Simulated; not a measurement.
**Equation of state of tungsten, simple cubic**

Computed with DFT, PBEsol, plane waves (420 eV) with PAW, scalar-relativistic. The PAW files were generated under PBE, with cores re-solved for the functional.

The cell is scaled uniformly from the relaxed one, with fractional coordinates and shape fixed. Energies are extrapolated to zero smearing, pressures are those at the given smearing. Magnetic state: spin not included.

```csv
V (Å³/atom),E − E₀ (meV/atom),P (GPa)
15.641,219.7,37.45
16.352,89.6,22.28
17.063,20.2,9.97
17.773,0.0,-0.05
18.484,20.0,-8.22
19.195,72.6,-14.88
19.906,151.9,-20.32
```

Problem. Fit a third-order Birch-Murnaghan equation.

Solution. V₀ = 17.75 Å³/atom, B₀ = 226 GPa, B₀′ = 4.1.

Time and hardware: 7 timed runs behind this (PBEsol equation of state) took 0.8 to 1.1 s of wall time each (median 0.84 s), on 2 threads of Arm Neoverse V2. The hosts were shared, so the times are rough. The program was a development build.
